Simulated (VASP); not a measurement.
# CuO (F-43m) in VASP: further runs

Runs on CuO. Level: r2SCAN. Tasks: equation of state, elastic constants.

Program: VASP 6.6.1. These are calculated values, not measurements. Logs are shortened: lines on timing, memory, paths and dates and some standing lists are left out, and cuts for length are marked.

## (1) Starting point

The structure is cubic, space group F-43m (No. 216). Conventional cell: a = 4.655 Å, b = 4.655 Å, c = 4.655 Å, α = 90.00°, β = 90.00°, γ = 90.00°. Around Cu (site symmetry -43m) lie 4 O at 2.02 Å. Around O (site symmetry -43m) lie 4 Cu at 2.02 Å.

Measurements of this composition are mostly on another form, of space group No. 15.

## (2) Equation of state, r2SCAN, 11.85 Å³/atom (volume scaled by 0.94)

File INCAR:

```
  PREC = Accurate
  ENCUT = 520
  EDIFF = 1E-6
  ISMEAR = -1
  SIGMA = 0.05
  LREAL = F
  LASPH = T
  NELM = 80
  ALGO = Normal
  ISIF = 2
  LWAVE = F
  LCHARG = F
  METAGGA = R2SCAN
  LMIXTAU = T
```

File KPOINTS:

```
regular mesh
0
Gamma
  10 10 10
```

File POSCAR:

```
CuO
1.0
    0.0000000000      2.2797444458      2.2797444458
    2.2797444458      0.0000000000      2.2797444458
    2.2797444458      2.2797444458      0.0000000000
Cu O
1 1
Direct
    0.0000000000      0.0000000000      0.0000000000
    0.2500000000      0.2500000000      0.2500000000
```

Potentials or basis: VASP PAW PBE potentials, release 64 (Cu, O).

Started as:

```
cat potpaw_PBE.64/Cu/POTCAR potpaw_PBE.64/O/POTCAR > POTCAR
mpirun -np 1 vasp_std > vasp.out
```

OUTCAR:

```text
PREC = Accurate
   ENCUT = 520
   EDIFF = 1E-6
   ISMEAR = -1
   LREAL = F
   LASPH = T
   NELM = 80
   ISIF = 2
   METAGGA = R2SCAN

 Found     47 irreducible k-points:

 Following reciprocal coordinates:
            Coordinates               Weight
  0.000000  0.000000  0.000000      1.000000
  0.100000  0.000000  0.000000      8.000000
  0.200000  0.000000  0.000000      8.000000
  0.300000  0.000000  0.000000      8.000000
  0.400000  0.000000  0.000000      8.000000
  0.500000  0.000000  0.000000      4.000000
   k-points           NKPTS =     47   k-points in BZ     NKDIM =     47   number of bands    NBANDS=     12
   number of dos      NEDOS =    301   number of ions     NIONS =      2
   total plane-waves  NPLWV =  13824
   dimension x,y,z NGX =    24 NGY =   24 NGZ =   24
   dimension x,y,z NGXF=    48 NGYF=   48 NGZF=   48
   ions per type =               1   1
   NGX,Y,Z   is equivalent  to a cutoff of  12.38, 12.38, 12.38 a.u.
   NGXF,Y,Z  is equivalent  to a cutoff of  24.75, 24.75, 24.75 a.u.
 SYSTEM =  unknown system
   PREC   = accura    normal or accurate (medium, high low for compatibility)
   ISTART =      0    job   : 0-new  1-cont  2-samecut
   ICHARG =      2    charge: 1-file 2-atom 10-const
   ISPIN  =      1    spin polarized calculation?
   LNONCOLLINEAR =      F non collinear calculations
   LSORBIT =      F    spin-orbit coupling
   LASPH  =      T    aspherical Exc in radial PAW
   ENCUT  =  520.0 eV  38.22 Ry    6.18 a.u.   5.99  5.99  5.99*2*pi/ulx,y,z
   NELM   =     80;   NELMIN=  2; NELMDL= -5     # of ELM steps
   EDIFF  = 0.1E-05   stopping-criterion for ELM
   LREAL  =      F    real-space projection
   EDIFFG = 0.1E-04   stopping-criterion for IOM
   NSW    =      0    number of steps for IOM
   IBRION =     -1    ionic relax: 0-MD 1-quasi-New 2-CG
   NFREE  =      0    steps in history (QN), initial steepest desc. (CG)
   ISIF   =      2    stress and relaxation
   ISYM   =      2    0-nonsym 1-usesym 2-fastsym
   POTIM  = 0.5000    time-step for ionic-motion
   TEBEG  =    0.0;   TEEND  =   0.0 temperature during run
   PSTRESS=    0.0 pullay stress
   NELECT =      17.0000    total number of electrons
   NUPDOWN=      -1.0000    fix difference up-down
   EMIN   =  10.00;   EMAX   =-10.00  energy-range for DOS
   EFERMI =   0.00;   METHOD = LEGACY
   ISMEAR =    -1;   SIGMA  =   0.05  broadening in eV -4-tet -1-fermi 0-gaus
   EFERMI_NEDOS =   21; number of points for ismear=-14 and -15
   IALGO  =     38    algorithm
   IMIX   =      4    mixing-type and parameters
     AMIX     =   0.40;   BMIX     =  1.00
     AMIX_MAG =   1.60;   BMIX_MAG =  1.00
  volume/ion in A,a.u.               =      11.85        79.96
  Fermi-wavevector in a.u.,A,eV,Ry     =   1.465531  2.769452 29.222331  2.147781
  Thomas-Fermi vector in A             =   2.581377
   LORBIT       =      0    0 simple, 1 ext, 2 COOP (PROOUT), +10 PAW based schemes
   METAGGA = R2SCAN    functional components
   LHFCALC =     F    Hartree Fock is set to
   AEXX    =    0.0000 exact exchange contribution
   IVDW    =     0    specifies the selected vdW correction
   LEPSILON=     F    determine dielectric tensor
   LRPA    =     F    only Hartree local field effects (RPA)
 non-spin polarized calculation
  energy-cutoff  :      520.00
  volume of cell :       23.70
 maximum number of plane-waves:       648
   NGX = 11   NGY = 11   NGZ = 11

 number of electron      17.0000016 magnetization

 Free energy of the ion-electron system (eV)
  ---------------------------------------------------
  ext. energy  EPLUGINS =         0.00000000
  ---------------------------------------------------
  free energy    TOTEN  =       -17.84972441 eV

  energy without entropy =      -17.82755259  energy(sigma->0) =      -17.83863850

 E-fermi :   3.4600     XC(G=0): -11.5877

 val. band max:        3.4458015711   @ k =   0.5000   0.0000   0.0000
 cond. band min:       3.4682545655   @ k =   0.3000   0.2000   0.0000
 fundamental gap:      0.0224529944
 Fermi energy:         3.4600322027

 k-point     1 :       0.0000    0.0000    0.0000
  band No.  band energies     occupation
      1     -16.3346      2.00000
      2      -1.4369      2.00000
      3      -1.4368      2.00000
      4      -1.4368      2.00000
      5       1.3951      2.00000
      6       1.3951      2.00000
      7       4.2592      0.00000
      8       4.2592      0.00000
      9       4.2592      0.00000
     10       4.7770      0.00000
     11      18.4569      0.00000
     12      18.4571      0.00000

 k-point     2 :       0.1000    0.0000    0.0000
  band No.  band energies     occupation
      1     -16.2811      2.00000
      2      -1.5858      2.00000
      3      -1.4069      2.00000
      4      -1.4068      2.00000
      5       1.3869      2.00000
      6       1.3869      2.00000
      7       3.7977      0.00233
      8       4.1943      0.00000
      9       4.1944      0.00000
     10       5.4363      0.00000
     11      17.5039      0.00000
     12      18.5444      0.00000

 k-point     3 :       0.2000    0.0000    0.0000
  band No.  band energies     occupation
      1     -16.1378      2.00000
      2      -1.9137      2.00000
      3      -1.3314      2.00000
      4      -1.3313      2.00000
      5       1.3805      2.00000
      6       1.3806      2.00000
      7       3.1414      1.99659
      8       4.0159      0.00003
      9       4.0159      0.00003
     10       6.5930      0.00000
     11      15.7031      0.00000
     12      18.6207      0.00000

 k-point     4 :       0.3000    0.0000    0.0000
  band No.  band energies     occupation
      1     -15.9554      2.00000
      2      -2.2240      2.00000
      3      -1.2461      2.00000
      4      -1.2460      2.00000
      5       1.4106      2.00000
      6       1.4107      2.00000
      7       2.4518      2.00000
      8       3.7713      0.00395
      9       3.7714      0.00394
     10       7.9503      0.00000
     11      13.9864      0.00000
     12      18.4217      0.00000

 k-point     5 :       0.4000    0.0000    0.0000
  band No.  band energies     occupation
      1     -15.8033      2.00000
      2      -2.4120      2.00000
      3      -1.1857      2.00000
      4      -1.1856      2.00000
      5       1.4779      2.00000
      6       1.4780      2.00000
      7       1.8984      2.00000
      8       3.5434      0.31744
      9       3.5435      0.31678
     10       9.2755      0.00000
     11      12.5847      0.00000
     12      18.1140      0.00000

 k-point     6 :       0.5000    0.0000    0.0000
  band No.  band energies     occupation
      1     -15.7442      2.00000
      2      -2.4698      2.00000
      3      -1.1651      2.00000
      4      -1.1650      2.00000
      5       1.5176      2.00000
      6       1.5177      2.00000
      7       1.6829      2.00000
      8       3.4457      1.14277
      9       3.4458      1.14135
     10      10.0431      0.00000
     11      11.8259      0.00000
     12      17.9802      0.00000

 [... further k-points ...]

------------------------ aborting loop because EDIFF is reached ----------------------------------------

  FORCE on cell =-STRESS in cart. coord.  units (eV):
  Direction    XX          YY          ZZ          XY          YZ          ZX
  --------------------------------------------------------------------------------------
  -------------------------------------------------------------------------------------
  Total       -1.2129635     -1.2129635     -1.2129635     -0.0000000      0.0000000      0.0000000
  in kB      -82.0105701    -82.0105701    -82.0105701     -0.0000000      0.0000000      0.0000000
  external PRESSURE =     -82.0105701 kB  Pullay stress =       0.0000000 kB

 VOLUME and BASIS-vectors are now :
 -----------------------------------------------------------------------------
  energy-cutoff  :      520.00
  volume of cell :       23.70
      direct lattice vectors                 reciprocal lattice vectors
     0.000000000  2.279744446  2.279744446    -0.219322828  0.219322828  0.219322828
     2.279744446  0.000000000  2.279744446     0.219322828 -0.219322828  0.219322828
     2.279744446  2.279744446  0.000000000     0.219322828  0.219322828 -0.219322828

 POSITION                                       TOTAL-FORCE (eV/Angst)
 -----------------------------------------------------------------------------------
      0.00000      0.00000      0.00000         0.000000     -0.000000     -0.000000
      1.13987      1.13987      1.13987        -0.000000      0.000000      0.000000
 -----------------------------------------------------------------------------------
    total drift:                                0.000015      0.000015      0.000016

  FREE ENERGIE OF THE ION-ELECTRON SYSTEM (eV)
  ---------------------------------------------------
  free  energy   TOTEN  =       -17.8497244067 eV

  energy  without entropy=      -17.8275525935  energy(sigma->0) =      -17.83863850
```

OSZICAR:

```text
N       E                     dE             d eps       ncg     rms          rms(c)
DAV:   1     0.111071751483E+03    0.11107E+03   -0.87021E+03  1128   0.210E+03
DAV:   2    -0.129447259212E+02   -0.12402E+03   -0.11453E+03  1136   0.360E+02
DAV:   3    -0.245807784864E+02   -0.11636E+02   -0.10817E+02  1432   0.121E+02
DAV:   4    -0.248362940792E+02   -0.25552E+00   -0.25408E+00  1228   0.181E+01
DAV:   5    -0.248412170035E+02   -0.49229E-02   -0.49224E-02  1416   0.251E+00    0.117E+01
DAV:   6    -0.195731000053E+02    0.52681E+01   -0.32825E+01  1144   0.178E+02    0.979E+00
DAV:   7    -0.177249944411E+02    0.18481E+01   -0.86571E+00  1316   0.128E+02    0.142E+00
DAV:   8    -0.178660779441E+02   -0.14108E+00   -0.47576E-01  1316   0.100E+01    0.904E-01
DAV:   9    -0.178370514325E+02    0.29027E-01   -0.76678E-02  1612   0.876E+00    0.408E-01
DAV:  10    -0.178494132053E+02   -0.12362E-01   -0.38558E-02  1308   0.393E+00    0.118E-01
DAV:  11    -0.178496143398E+02   -0.20113E-03   -0.12241E-03  1568   0.731E-01    0.331E-02
DAV:  12    -0.178482646911E+02    0.13496E-02   -0.10809E-03  1520   0.528E-01    0.716E-02
DAV:  13    -0.178497216599E+02   -0.14570E-02   -0.81462E-04  1136   0.361E-01    0.120E-02
DAV:  14    -0.178497192702E+02    0.23897E-05   -0.50878E-05  1440   0.973E-02    0.445E-03
DAV:  15    -0.178497241866E+02   -0.49163E-05   -0.10737E-06   784   0.169E-02    0.262E-03
DAV:  16    -0.178497244067E+02   -0.22012E-06   -0.60006E-07   684   0.179E-02
   1 F= -.17849724E+02 E0= -.17838639E+02  d E =-.221718E-01
```

Wall time 26 s (1 thread of Intel Xeon Platinum 8488C (Sapphire Rapids), shared host); peak memory 0.14 GiB.

Results:

```
Free energy            : -17.8497 eV
Pressure               : -8.2 GPa
Band gap on the k mesh : none (metal or under the smearing width)
```

Caveat: the PAW data sets were made with another functional, which shifts forces and pressure a little; an odd number of electrons without spin polarisation forces a metal; a magnetic or distorted state may lie lower; the run has no spin polarisation; semilocal functionals often make such compounds metallic where correlation or magnetic order opens a gap, which also shifts bond lengths.

(Continued in part 2 of 2.)
